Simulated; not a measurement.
## Rutile alloy of SnO2 and TiO2 (18 of 24 Sn sites exchanged), 72 atoms

PAW, plane waves. PBEsol relaxation of cell lengths and atoms (angles held) at the single k point (¼, ¼, ¼) without its symmetry partners; single points on the relaxed atoms at the Γ point alone, onto which points of the small cell's zone fold. Arrangement: quasirandom. No spin–orbit coupling unless named.

Relaxed structure:

```
Ti Sn O
1.0
     9.29340    0.00000    0.00000
     0.00000    9.30041    0.00000
     0.00000    0.00000    9.03109
Ti Sn O
18 6 48
Direct
  0.00380 0.00223 0.00687
  0.00084 0.00729 0.32567
  0.00100 0.48489 0.99225
  0.01391 0.51165 0.67260
  0.50266 0.99213 0.00848
  0.49638 0.00151 0.33483
  0.50249 0.01429 0.66647
  0.49972 0.50508 0.33443
  0.25398 0.24761 0.17301
  0.24944 0.25417 0.50118
  0.25375 0.23705 0.83935
  0.24251 0.74247 0.15616
  0.25340 0.76357 0.48994
  0.25510 0.75917 0.82740
  0.73671 0.24354 0.17426
  0.75751 0.25540 0.50804
  0.75399 0.24896 0.84097
  0.76300 0.74527 0.16607
  0.00238 0.00305 0.66654
  0.00183 0.49671 0.33191
  0.49707 0.49786 0.00317
  0.49653 0.49621 0.66340
  0.74833 0.75222 0.49478
  0.74866 0.75247 0.83758
  0.15273 0.15013 0.99807
  0.15161 0.15452 0.33373
  0.15720 0.15507 0.66665
  0.15350 0.65164 0.00226
  0.15411 0.65877 0.33115
  0.15373 0.65442 0.66721
  0.65131 0.15283 0.00174
  0.65061 0.14848 0.32997
  0.65104 0.15292 0.66622
  0.65014 0.65547 0.01048
  0.65057 0.64896 0.32200
  0.64830 0.65309 0.66621
  0.34299 0.33997 0.99986
  0.34353 0.34566 0.33212
  0.34365 0.34061 0.66719
  0.34781 0.84598 0.00051
  0.34736 0.85137 0.33335
  0.34300 0.85017 0.66503
  0.84658 0.34704 0.99972
  0.84402 0.34081 0.33250
  0.84692 0.34087 0.66689
  0.84962 0.85329 0.00983
  0.85196 0.85028 0.32273
  0.84786 0.85119 0.66670
  0.10049 0.39629 0.15649
  0.10216 0.39927 0.50844
  0.09787 0.40148 0.83226
  0.09953 0.90680 0.16666
  0.09927 0.90121 0.48972
  0.09879 0.89836 0.84302
  0.59671 0.39539 0.17602
  0.59958 0.39828 0.48859
  0.60317 0.39743 0.83400
  0.59354 0.90566 0.16687
  0.59072 0.90838 0.49928
  0.59093 0.90949 0.83379
  0.39934 0.09691 0.16523
  0.40233 0.09945 0.49916
  0.40038 0.09731 0.83222
  0.39542 0.59810 0.17626
  0.39907 0.60081 0.48889
  0.39537 0.60229 0.83342
  0.90536 0.09912 0.16579
  0.89815 0.09845 0.48974
  0.89927 0.09933 0.84307
  0.90162 0.59818 0.15662
  0.90354 0.59408 0.50847
  0.90751 0.59334 0.83371
```

Task: What are the mean bond lengths by pair (pairs within 1.2 times the sum of covalent radii, less contacts 15 % beyond the pair's median; cation–cation pairs of compounds aside; long ionic contacts are cut short by that bound)?

Result: O–Sn 2.049 ± 0.018 Å (standard deviation, 36 bonds); O–Ti 1.969 ± 0.072 Å (standard deviation, 108 bonds).

Task: What gap lies between the top filled and the lowest empty level in the single points?

Result: HSE06 3.69 eV (4.9 min on 7 threads of Neoverse-V2).
